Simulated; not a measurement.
## A series in volume per atom on HgP

Results calculated with an electronic-structure code, not measured. Plane-wave density functional theory, PAW datasets, Gaussian smearing 0.05 eV: one cell in which all forces lie under 0.002 eV/angstrom; stress (xx yy zz yz xz xy) and pressure positive in compression; site moments are of spin alone; formation energy from the elements run alike, uncorrected.

Cell of the first row (space group F-43m, No. 216):
```
CELL_PARAMETERS angstrom
0.00000 2.57880 2.57880
2.57880 0.00000 2.57880
2.57880 2.57880 0.00000
ATOMIC_POSITIONS crystal
Hg 0.00000 0.00000 0.00000
P 0.25000 0.25000 0.25000
```

Settings of every row: paw set soft_2; functional PBEsol; spin treatment none; moment partition spheres; spin axis none; wave cutoff 420 eV; k mesh 10x10x10; SCF start atoms; lower state search light; symmetry use detected.

Atom first moment, atom hubbard u: 0 on all atoms.

Limits: formation energy without spin-orbit coupling on heavy elements; the cell comes from a prototype or a list of computed structures and needn't be the stable phase.

```
row  volume per atom (Å³)  pressure (GPa)  energy above relaxed cell (meV per atom)  formation energy (eV per atom)
  1                 17.15           52.97                                    826.06                          1.2149
  2                19.208               ?                                         ?                               ?
  3                21.513           10.22                                     73.94                          0.4628
  4                23.131            3.11                                       9.1                           0.398
  5                23.613            1.49                                      2.26                          0.3911
  6                24.095            0.06                                         0                          0.3889
  7                24.576           -1.22                                       1.8                          0.3907
  8                25.058           -2.35                                      7.21                          0.3961
```

Question: what pressure and energy above relaxed cell should row 2 give?

Worked fit of pressure. Take u = (V_r/V)^(2/3) − 1 with V_r = 23.613 Å³ an atom, which is twice the finite (Eulerian) strain; such expansions in the strain, on which the Birch-Murnaghan equation of state is built, carry the rest volume and the bulk modulus. The shown rows have u = 0.23763, 0.06406, 0.01384, 0, -0.01338, -0.0263, -0.03882. Least squares give pressure = 1.492 + 112.11 × u + 353.31 × u² + 364.16 × u³ GPa; a parabola predicts inner rows, each left out in turn, worse (root mean square 0.18 against 0.012 GPa). The rows lie off it by 0.00, 0.00, 0.00, 0.00, 0.01, 0.00, 0.00. The pressure vanishes at u = -0.0139, or V = 24.11 Å³ an atom, and there the bulk modulus at fixed shape and fractions is B = −V dP/dV = (2/3)(1 + u) dP/du = 67.4 GPa. The withheld row has u = 0.14757, so the fit gives 1.492 + 112.11 × (0.14757) + 353.31 × (0.14757)² + 364.16 × (0.14757)³ = 26.90 GPa.

The calculation gave 26.84 GPa. The fit lies 0.06 GPa (0.11 % of the column's range) above it; its largest miss of a shown row is 0.01 GPa.

Worked fit of energy above relaxed cell. Take u = (V_r/V)^(2/3) − 1 with V_r = 23.613 Å³ an atom, which is twice the finite (Eulerian) strain; such expansions in the strain, on which the Birch-Murnaghan equation of state is built, carry the rest volume and the bulk modulus. The shown rows have u = 0.23763, 0.06406, 0.01384, 0, -0.01338, -0.0263, -0.03882. Least squares give energy above relaxed cell = 2.256 + 329.794 × u + 11992.56 × u² + 5085.49 × u³ meV per atom; a parabola predicts inner rows, each left out in turn, worse (root mean square 2.5 against 0.13 meV per atom). The rows lie off it by 0.00, 0.01, -0.03, 0.00, 0.02, 0.01, -0.02. Its lowest point lies at u = -0.0139, or V = 24.11 Å³ an atom, and the curvature there gives the bulk modulus at fixed shape and fractions, B = (4/9)(1 + u)² E″(u)/V = 67.7 GPa. The withheld row has u = 0.14757, so the fit gives 2.256 + 329.794 × (0.14757) + 11992.56 × (0.14757)² + 5085.49 × (0.14757)³ = 328.43 meV per atom.

The calculation gave 329.72 meV per atom. The fit lies 1.29 meV per atom (0.16 % of the column's range) below it; its largest miss of a shown row is 0.03 meV per atom.

The other values of row 2: formation energy 0.7186 eV per atom.

Run times: 8 timed runs behind this (PBEsol single point; inputs of 2 atoms) took 1.3 to 1.7 s of wall time each (median 1.6 s), on 4 threads (processor not recorded). The program was a development build.
